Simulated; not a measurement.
Method: DFT PBE, scalar-relativistic, plane waves, PAW. All cells share a 420 eV cutoff and Γ-centred k meshes spaced at most about 0.3 Å⁻¹ (about 0.25 or finer for metals, 2π included). No spin polarisation.

Each guess is relaxed in cell and atoms at zero pressure, on a coarse mesh first where it starts far from rest and then on a converged one. The steps can't lower the symmetry of the start, but it can rise. Energies are static (0 K, no zero-point motion).

Two unrelaxed guesses for SiPbS3:

A.

```cif
data_structure
_symmetry_space_group_name_H-M 'Pm-3m'
_symmetry_Int_Tables_number 221
_cell_length_a 4.7190
_cell_length_b 4.7190
_cell_length_c 4.7190
_cell_angle_alpha 90.000
_cell_angle_beta 90.000
_cell_angle_gamma 90.000
_cell_volume 105.09
loop_
_atom_site_label
_atom_site_type_symbol
_atom_site_symmetry_multiplicity
_atom_site_Wyckoff_symbol
_atom_site_fract_x
_atom_site_fract_y
_atom_site_fract_z
_atom_site_occupancy
Si1 Si 1 b 0.50000 0.50000 0.50000 1
Pb1 Pb 1 a 0.00000 0.00000 0.00000 1
S1 S 3 c 0.00000 0.50000 0.50000 1
```

B.

```cif
data_structure
_symmetry_space_group_name_H-M 'R3m:H'
_symmetry_Int_Tables_number 160
_cell_length_a 6.5026
_cell_length_b 6.5026
_cell_length_c 7.9980
_cell_angle_alpha 90.000
_cell_angle_beta 90.000
_cell_angle_gamma 120.000
_cell_volume 292.88
loop_
_atom_site_label
_atom_site_type_symbol
_atom_site_symmetry_multiplicity
_atom_site_Wyckoff_symbol
_atom_site_fract_x
_atom_site_fract_y
_atom_site_fract_z
_atom_site_occupancy
Si1 Si 3 a 0.33333 0.66667 0.65341 1
Pb1 Pb 3 a 0.33333 0.66667 0.16362 1
S1 S 9 b 0.66559 0.83279 0.30327 1
```

Task: Do they relax into the same structure? If not, which is lower?

Result: No. B ends lower, by 100 meV/atom. A: Pm-3m at 21.0 Å³/atom → Pm-3m (cubic perovskite type) at 20.1 Å³/atom; B: R3m at 19.5 Å³/atom → R3m at 41.7 Å³/atom. Counting S atoms around Pb and Si (those within 1.25 times the shortest such distance or 1.15 times the sum of covalent radii; a plus sign parts nearer from farther groups; the shortest distance is added where it is long for a bond), the end of A has Si 6, Pb 12 from 3.3 Å and the end of B has Si 3, Pb 3+3. End of A. Conventional cell: a = 4.651 Å. Si has 6 S at 2.33 Å; Pb has 12 S at 3.29 Å; S is surrounded by 2 Si at 2.33 Å, 4 Pb at 3.29 Å and 8 S at 3.29 Å. End of B. Conventional cell: a = 7.252 Å, c = 13.736 Å. Around Si lie 3 S at 2.05 Å and 1 Pb at 3.19 Å; Pb is surrounded by 3 S at 2.79 Å, 1 Si at 3.19 Å and 3 S at 3.47 Å; around S lie 1 Si at 2.05 Å, 1 Pb at 2.79 Å and 1 Pb at 3.47 Å.

Ends held by symmetry can be saddle points. Spin–orbit coupling, which can matter for Pb, is left out.
